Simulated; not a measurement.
The calculation used an electronic-structure code, DFT PBE, scalar-relativistic, plane waves, PAW. Settings: cutoff 420 eV, Γ-centred meshes spaced at most about 0.3 Å⁻¹, and about 0.25 Å⁻¹ or finer for metals (2π included), Gaussian smearing. No spin polarisation.

These are static total energies at zero pressure.

Compare these two cells of ZrNb2N4, each relaxed at this level.

A. Space group C2/m (No. 12), monoclinic, a = 11.620 Å, b = 3.142 Å, c = 5.325 Å, β = 116.4°. Around Zr lie 6 N at 2.21–2.26 Å, 2 Nb at 2.94 Å and 2 Zr at 3.14 Å; around Nb lie 3 N at 2.05–2.07 Å, 3 N at 2.28–2.29 Å and 1 Zr at 2.94 Å; N on its first site is surrounded by 2 Nb at 2.05 Å, 1 Zr at 2.21 Å and 1 Nb at 2.28 Å; N on its second site is surrounded by 1 Nb at 2.07 Å, 2 Zr at 2.26 Å and 2 Nb at 2.29 Å.

B. Space group Cmmm (No. 65), orthorhombic, a = 6.216 Å, b = 8.566 Å, c = 3.178 Å. Around Zr lie 6 N at 2.17–2.18 Å, 8 Nb at 3.09 Å and 2 Zr at 3.18 Å; around Nb lie 6 N at 2.14–2.22 Å and 4 Zr at 3.09 Å; N on a site of symmetry 2mm is surrounded by 2 Nb at 2.14 Å and 2 Zr at 2.17 Å; N on a site of symmetry m2m has 1 Zr at 2.18 Å and 4 Nb at 2.22 Å.

Question: Which form is favoured at zero pressure, and by what margin per atom?

Answer: A is lower, by 36 meV/atom. A has space group C2/m (No. 12), 12.4 Å³/atom and no gap on its mesh; B has space group Cmmm (No. 65), 12.1 Å³/atom and no gap. Counting N atoms around Nb and Zr (those within 1.25 times the shortest such distance or 1.15 times the sum of covalent radii, 1.27 where that leaves under three; a plus sign parts nearer from farther groups), A has Zr 6, Nb 3+3 and B has Zr 6, Nb 6. Both come from invented guesses. The lowest form computed isn't among them: it has space group P2/m (No. 10), 12.3 Å³/atom and lies 76 meV/atom below the best shown.

Cells relaxed within their symmetry can be saddle points. Some structure types and database cells were kept out of the candidates from the start, so a known form may be missing.
